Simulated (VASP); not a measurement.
The system is Sc (an interface model).

```
Sc
1.0
     3.31851    0.00000    0.00000
    -1.65926    2.87392    0.00000
     0.00000    0.00000   20.74580
Sc
8
Direct
  0.00000 0.00000 0.00098
  0.33333 0.66667 0.12500
  0.00000 0.00000 0.24902
  0.33333 0.66667 0.37500
  0.66667 0.33333 0.50098
  0.33333 0.66667 0.62500
  0.66667 0.33333 0.74902
  0.33333 0.66667 0.87500
```

The cell was built by a generator and needn't be a form met in nature.

Base run:

- Program: VASP 6.6.1
- Functional: PBE
- Dispersion: D3(BJ)
- Potentials or basis: VASP PAW PBE potentials, release 64 (Sc_sv)
- Cutoff: 520 eV
- k mesh: 16 × 16 × 4
- Occupations: methfessel-paxton, width 0.1 eV
- Spin: no spin polarisation

Its results: band gap on the k mesh none (metal or under the smearing width); pressure -2.8 GPa.

Question: The run is repeated on the same cell with these changes: dispersion from D3(BJ) to none. What comes out?

Answer: Band gap on the k mesh none (metal or under the smearing width); pressure -0.2 GPa.

Dispersion adds attraction, which lowers the pressure at fixed volume and, as a term added to the energy, leaves the levels alone.

Not every run made on this cell is shown here.

Wall times with 8 atoms in the input: PBE+D3(BJ) single point, 12 min; PBE single point, 14 min. They ran on 2 MPI ranks of Intel Xeon Platinum 8259CL (Skylake/Cascade Lake). Launch command: `mpirun -np 2 vasp_std > vasp.out`. The times give a sense of scale, and aren't a controlled comparison. The hosts were shared, so the times are rough.
